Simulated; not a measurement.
The calculation used DFT PBE, scalar-relativistic, plane waves, PAW. Settings: cutoff 420 eV, Γ-centred meshes spaced at most about 0.3 Å⁻¹, and about 0.25 Å⁻¹ or finer for metals (2π included), Gaussian smearing. No spin polarisation.

All energies are static (0 K, no zero-point motion).

Two forms of CaGaC4N4 were relaxed alike.

1.

```
Ca Ga C N
1.0
     6.34293    0.00000    0.00000
     0.00000    6.34293    0.00000
     0.00000    0.00000    6.34293
Ca Ga C N
1 1 4 4
Direct
  0.50000 0.50000 0.50000
  0.00000 0.00000 0.00000
  0.17938 0.17938 0.17938
  0.17938 0.82062 0.82062
  0.82062 0.17938 0.82062
  0.82062 0.82062 0.17938
  0.28620 0.28620 0.28620
  0.28620 0.71380 0.71380
  0.71380 0.28620 0.71380
  0.71380 0.71380 0.28620
```

2.

```
Ca Ga C N
1.0
     7.93751    0.00000    0.00000
     0.00000    7.93751    0.00000
     0.00000    0.00000    3.83486
Ca Ga C N
1 1 4 4
Direct
  0.00000 0.00000 0.00000
  0.50000 0.50000 0.00000
  0.22195 0.77805 0.00000
  0.77805 0.22195 0.00000
  0.22195 0.22195 0.00000
  0.77805 0.77805 0.00000
  0.32632 0.67368 0.00000
  0.67368 0.32632 0.00000
  0.32632 0.32632 0.00000
  0.67368 0.67368 0.00000
```

**Question.** Which would you expect to be lower, and how large is the difference?

**Answer.** Cell 1 is lower, by 214 meV/atom. Cell 1 has space group P-43m (No. 215), 25.5 Å³/atom and no gap on its mesh; cell 2 has space group P4/mmm (No. 123), 24.2 Å³/atom and no gap. The shortest distance is 1.17 Å (C–N) in cell 1 and 1.17 Å (C–N) in cell 2. The lower one is the more open, so pressure narrows the difference. Even the lower one lies +0.15 eV/atom against the reference forms of the elements (uncorrected), a margin that errors in the energy of the gaseous reference can exceed. In cell 1, Ca has 4 N at 2.35 Å; Ga has 4 C at 1.97 Å; C has 1 N at 1.17 Å and 1 Ga at 1.97 Å; N is surrounded by 1 C at 1.17 Å and 1 Ca at 2.35 Å. In cell 2, around Ca lie 4 C at 2.49 Å; Ga is surrounded by 4 N at 1.95 Å; C has 1 N at 1.17 Å and 1 Ca at 2.49 Å; around N lie 1 C at 1.17 Å and 1 Ga at 1.95 Å. Both come from invented guesses.

In P-43m, P4/mmm an odd number of electrons in the primitive cell allows no gap without spin; a larger cell or a magnetic state could open one. A magnetic state wasn't ruled out in cells without spin, among them P-43m, P4/mmm. Cells relaxed within their symmetry can be saddle points.
